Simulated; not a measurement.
Method: DFT PBE, scalar-relativistic, plane waves, PAW. Settings: cutoff 420 eV, Γ-centred meshes spaced at most about 0.3 Å⁻¹, and about 0.25 Å⁻¹ or finer for metals (2π included), Gaussian smearing. No spin polarisation.

Each guess is relaxed in cell and atoms at zero pressure, on a coarse mesh first where it starts far from rest and then on a converged one. The steps can't lower the symmetry of the start, but it can rise. Energies are static (0 K, no zero-point motion).

Two unrelaxed guesses for ZnSi2N2:

A.

Space group I4/mmm (No. 139). a = 3.671 Å, b = 3.671 Å, c = 10.548 Å, α = 90.00°, β = 90.00°, γ = 90.00°
| atom | site | symmetry | x | y | z |
| --- | --- | --- | --- | --- | --- |
| Zn | 2a | 4/mmm | 0.0000 | 0.0000 | 0.0000 |
| Si | 4d | -4m2 | 0.0000 | 0.5000 | 0.2500 |
| N | 4e | 4mm | 0.0000 | 0.0000 | 0.3190 |

B.

Space group C2 (No. 5). a = 6.593 Å, b = 3.748 Å, c = 5.230 Å, α = 90.00°, β = 97.25°, γ = 90.00°
| atom | site | symmetry | x | y | z |
| --- | --- | --- | --- | --- | --- |
| Zn | 2a | 2 | 0.0000 | 0.0550 | 0.0000 |
| Si | 4c | 1 | 0.7889 | 0.6420 | 0.5835 |
| N | 4c | 1 | 0.8076 | 0.5536 | 0.7697 |

Question: Do they relax into the same structure? If not, which is lower?

Answer: No. B ends lower, by 96 meV/atom. A: I4/mmm at 14.2 Å³/atom → I4/mmm at 13.8 Å³/atom; B: C2 at 12.8 Å³/atom → P-3m1 at 13.4 Å³/atom. Counting N atoms around Si and Zn (those within 1.25 times the shortest such distance or 1.15 times the sum of covalent radii; the shortest distance is added where it is long for a bond), the end of A has Zn 2 from 2.6 Å, Si 4 and the end of B has Zn 6, Si 1. The end of B holds Si–Si nets (shortest 2.40 Å); in the end of A the shortest Si–Si distance is 2.64 Å, near bonding range too. End of A. Conventional cell: a = 3.732 Å, c = 9.916 Å. Zn has 2 N at 2.58 Å; Si is surrounded by 4 N at 1.87 Å; N has 4 Si at 1.87 Å and 1 Zn at 2.58 Å. End of B. Conventional cell: a = 3.362 Å, c = 6.857 Å. Zn has 6 N at 2.22 Å; Si has 1 N at 1.64 Å and 3 Si at 2.40 Å; around N lie 1 Si at 1.64 Å and 3 Zn at 2.22 Å.

Ends held by symmetry can be saddle points. Neither end is the lowest form computed: that has space group P-3m1 (No. 164) and lies 0.66 eV/atom below the better end. Even the lowest of the cells shown lies +0.34 eV/atom against the elements. Some types were kept out of the candidates beforehand, so the set may lack a known form.
